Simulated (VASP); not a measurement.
A run of VASP 6.6.1 is set up as follows.

File INCAR:

```
SYSTEM = GdTe
PREC = Accurate
ENCUT = 520
EDIFF = 1E-6
ISMEAR = 0
SIGMA = 0.05
LREAL = .FALSE.
LASPH = .TRUE.
NELM = 100
ALGO = Normal
ISIF = 2
LWAVE = .FALSE.
LCHARG = .FALSE.
ISPIN = 2
MAGMOM = 7 0
LORBIT = 11
LMAXMIX = 6
LDAU = .TRUE.
LDAUTYPE = 2
LDAUL = 3 -1
LDAUU = 3 0
LDAUJ = 0 0
LDAUPRINT = 1
METAGGA = R2SCAN
LMIXTAU = .TRUE.
NBANDS = 23
```

The input KPOINTS:

```
Automatic mesh
0
G
  5 5 5
  0 0 0
```

POSCAR

```
GdTe
1.0
    0.0000000000      3.1285833800      3.1285833800
    3.1285833800      0.0000000000      3.1285833800
    3.1285833800      3.1285833800      0.0000000000
Gd Te
1 1
Direct
    0.5000000000      0.5000000000      0.5000000000
    0.0000000000      0.0000000000      0.0000000000
```

Potentials or basis: VASP PAW PBE potentials, release 64 (Gd, Te).

Launch:

```console
$ cat potpaw_PBE.64/Gd/POTCAR potpaw_PBE.64/Te/POTCAR > POTCAR
$ mpirun -np 1 vasp_std > vasp.out
```

Task: What does it give for the band gap on the k mesh?

Result: None (metal or under the smearing width).

Task: Estimate the net moment.

Result: 7.23 μB per cell.

Task: Predict the pressure.

Result: -0.9 GPa.

Eigenvalues of the final occupation matrices:
| site | spin | trace | eigenvalues |
| --- | --- | --- | --- |
| site 1 f | 1 | 6.93 | 0.99 0.99 0.99 0.99 0.99 0.99 0.99 |
| site 1 f | 2 | 0.03 | 0.00 0.00 0.00 0.00 0.01 0.01 0.01 |

Caveat: the PAW data sets were made with another functional, which shifts forces and pressure a little; spin-orbit coupling is left out, which moves the levels of the heavy elements; a cell with one magnetic atom can't hold antiferromagnetic order, which such compounds often take. The state reached can hang on the start; a lower one may exist.

Cost: the r2SCAN+U single point behind this (2 atoms in its input) took 1.9 min of wall time on one MPI rank of Intel Xeon 6975P-C (Granite Rapids). The host was shared with other jobs.
